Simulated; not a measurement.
Method: DFT PBE, scalar-relativistic, plane waves, PAW. Settings: cutoff 420 eV, Γ-centred meshes spaced at most about 0.3 Å⁻¹, and about 0.25 Å⁻¹ or finer for metals (2π included), Gaussian smearing. No spin polarisation.

These are static total energies at zero pressure.

Compare these two cells of Ti₂AlN₃, each relaxed at this level.

A.

```
CELL_PARAMETERS angstrom
2.96061 0.00000 0.00000
-1.48030 2.56396 0.00000
0.00000 0.00000 7.31306
ATOMIC_POSITIONS crystal
Ti 0.33333 0.66667 0.66127
Ti 0.66667 0.33333 0.33873
Al 0.00000 0.00000 0.00000
N 0.00000 0.00000 0.50000
N 0.33333 0.66667 0.15566
N 0.66667 0.33333 0.84433
```

B.

```
CELL_PARAMETERS angstrom
3.19131 0.00000 0.00000
-1.59566 2.76376 0.00000
0.00000 0.00000 7.95495
ATOMIC_POSITIONS crystal
Ti 0.00000 0.00000 0.00144
Ti 0.66667 0.33333 0.33648
Al 0.33333 0.66667 0.66282
N 0.33333 0.66667 0.90562
N 0.66667 0.33333 0.59261
N 0.00000 0.00000 0.25103
```

**Question.** Which would you expect to be lower, and how large is the difference?

**Answer.** A is lower, by 190 meV/atom. A has Ti and Al ordered on rock salt sites, space group P-3m1 (No. 164), 9.3 Å³/atom and no gap on its mesh; B has Ti and Al ordered on zinc blende sites, space group P3m1 (No. 156), 11.7 Å³/atom and no gap. Counting N atoms around Al and Ti (those within 1.25 times the shortest such distance or 1.15 times the sum of covalent radii, 1.27 where that leaves under three), A has Ti 6, Al 6 and B has Ti 4, Al 4. The denser one is the lower, and pressure would at first widen the difference. Both come from invented guesses. Shaken at random and relaxed again, A came back.

Cells without such a test can be saddle points.
